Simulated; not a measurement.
# Rocksalt BaS, cell of 2 atoms

Aim: the perfect cell at several levels of theory (PBEsol, HSE06 and r²SCAN), as the reference that defects and stacks are counted from.

Method: density functional theory, PAW datasets, plane waves.

## 1. Starting point

2 atoms (1 Ba, 1 S); a = 4.477 Å, b = 4.477 Å, c = 4.477 Å, α = 60.00°, β = 60.00°, γ = 60.00°.

Steps to follow: (2) PBEsol single point at a 7×7×7 mesh, on 7 threads of Arm Neoverse-V2; (3) HSE06 single point at a 7×7×7 mesh, on 7 threads of Arm Neoverse-V2; (4) r²SCAN single point at a 7×7×7 mesh, on 7 threads of Arm Neoverse-V2.

As a file:

```
CELL_PARAMETERS angstrom
0.00000 3.16603 3.16603
3.16603 0.00000 3.16603
3.16603 3.16603 0.00000
ATOMIC_POSITIONS crystal
Ba 0.00000 0.00000 0.00000
S 0.50000 0.50000 0.50000
```

## 2. PBEsol single point

The input, in.yaml:

```yaml
crystal:
  lattice:
    - [0.000000, 3.166032, 3.166032]
    - [3.166032, 0.000000, 3.166032]
    - [3.166032, 3.166032, 0.000000]
  atoms:
    - { symbol: Ba, position: [0.000000, 0.000000, 0.000000] }
    - { symbol: S, position: [0.500000, 0.500000, 0.500000] }
kpoints:
  mp_grid: { grid: [7, 7, 7] }
  band_path: { path: [VBM, CBM], npoints: 2 }
hamiltonian:
  xc: pbesol
scf:
  occupations: { method: fermi_dirac, width: 0.01 }
output:
  forces: true
  eigenvalues: true
  stress: true
  populations: true
```

On the command line:

```bash
dft run in.yaml --threads 7 --pin off --max-ram 13300MiB --runs-dir r --events-out ev --progress --plain
```

## 3. HSE06 on the same atoms

Edit in.yaml of step 2 so:

```diff
@@ -12,3 +12,3 @@
 hamiltonian:
-  xc: pbesol
+  xc: hse06
 scf:
@@ -18,3 +18,2 @@
   eigenvalues: true
-  stress: true
   populations: true
```

## 4. r²SCAN on the same atoms

Edit in.yaml of step 3 so:

```diff
@@ -12,3 +12,3 @@
 hamiltonian:
-  xc: hse06
+  xc: r2scan
 scf:
```

Before running it: what results should come out? Wanted: for each run, top filled to lowest empty; gap over the zone; energy; pressure.

As calculated:

```
 level                     time  top filled to lowest empty (eV)  gap over the zone (eV)  energy (eV/atom)  pressure (GPa)
PBEsol    0.8 s (7 CPU threads)                             2.10                    2.04        -3375.8990           -0.01
 HSE06  4.7 min (7 CPU threads)                             3.14                    3.07        -3430.7291               -
r²SCAN    1.5 s (7 CPU threads)                             2.57                    2.51        -3437.5567               -
```

**In words.** At the same k points, PBEsol gives a spacing 1.04 eV smaller and r²SCAN gives a spacing 0.56 eV smaller than the 3.14 eV of HSE06. Measured gap of BaS: 3.806 eV (indirect; 2 K; a printed reference work, monograph, original work of 1988). PBEsol gives 2.04 eV (-46.5 %). Other levels miss it by -19 % (HSE06), -34 % (r²SCAN). The calculated gaps hold no lattice vibrations or excitons.

**Sources of the measured values.**

A printed reference work, monograph, original work of 1988 reports, for a bulk crystal of BaS at 2 K: band gap 3.806 eV (indirect).
